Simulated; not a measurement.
## 4 guesses for Sc2AlN3 and where they end

All numbers below come from an electronic-structure code, DFT PBE, scalar-relativistic, plane waves, PAW. Settings: cutoff 420 eV, Γ-centred meshes spaced at most about 0.3 Å⁻¹ (2π included), Gaussian smearing. No spin polarisation in the final relaxations.

Each guess was relaxed in cell and atoms at zero pressure, within the symmetry of its start. All energies are static (0 K, no zero-point motion). Coordination counts N atoms around Al and Sc (those within 1.25 times the shortest such distance or 1.15 times the sum of covalent radii). For orderings, «n of Z unlike» gives the unlike atoms among the Z nearest shared sites at the start, averaged over those sites.

```tsv
guess	made from	start group	V start (Å³/atom)	end group	V end (Å³/atom)	coordination at the end	gap on mesh (eV)	E over the lowest end (meV/atom)
1	Sc/Al on rock salt sites, 6.7 of 12 unlike	Immm	13.9	?	?	?	?	?
2	Sc/Al on wurtzite sites, 4.0 of 12 unlike	P6_3mc	13.9	P6_3mc	13.1	Sc 4, Al 4	3.19	104
3	Sc/Al on rock salt sites, 5.3 of 12 unlike	I4/mmm	13.9	I4/mmm	10.6	Sc 6, Al 6	0.31	47
4	Sc/Al on rock salt sites, 4.0 of 12 unlike	P-3m1	13.9	P-3m1	10.5	Sc 6, Al 6	0.42	0
```

Guess 1 as it starts:

```xyz
6
Lattice="-1.7000 2.4042 5.1001 1.7000 -2.4042 5.1001 1.7000 2.4042 -5.1001" Properties=species:S:1:pos:R:3 pbc="T T T"
Sc    0.0000    0.0000    1.7000
Sc    0.0000    0.0000    8.5001
Al    0.0000    0.0000    5.1001
N     1.7000    0.0000    0.0000
N     0.0000    2.4042    1.7000
N     1.7000    0.0000    3.4001
```

Question: Fill in the missing row: what does this guess relax into, and where does it rank?

Answer: It ends in Sc and Al ordered on rock salt sites, space group Immm (No. 71), with a = 3.082 Å, b = 4.459 Å, c = 9.227 Å, 10.6 Å³/atom and a gap of 0.53 eV; its coordination is Sc 6, Al 6. It lies 36 meV/atom over the lowest end, above guess 4 and below guess 3. Counting N atoms around Al and Sc, this end and the lowest (guess 4) both have Sc 6, Al 6.

```
Sc Al N
1.0
    -1.54114    2.22946    4.61338
     1.54114   -2.22946    4.61338
     1.54114    2.22946   -4.61338
Sc Al N
2 1 3
Direct
  0.16619 0.16619 0.00000
  0.83381 0.83381 0.00000
  0.50000 0.50000 0.00000
  0.00000 0.50000 0.50000
  0.65564 0.15564 0.50000
  0.34436 0.84436 0.50000
```

The zero of energy is the elements' standard structures at the same level (N₂ as a molecule); no fitted shifts are applied.

Question: Is the lowest end bound against the elements?

Answer: Yes: its formation energy is −1.595 eV/atom. It lies below the elements, which doesn't yet make it stable against other compounds or structures.

Kohn–Sham gaps at this level usually fall short of measured ones. With atoms moved at random, Immm came back. Other cells relaxed within their symmetry can be saddle points. A lower structure may well exist outside this small set. Some types were kept out of the candidates beforehand, so the set may lack a known form.

Run times: 4 of the runs behind this (PBE cell relaxation; inputs of 6 to 12 atoms) needed 15 to 63 s of wall time each, on one thread of AMD EPYC 9R45 (Zen 5). Launch command: `dft run input.yaml --threads 1 --pin off --max-ram 2560MiB --backend cpu --events-out ev --progress --plain --runs-dir out`. The hosts were shared, so the times are rough. The program was a development build.
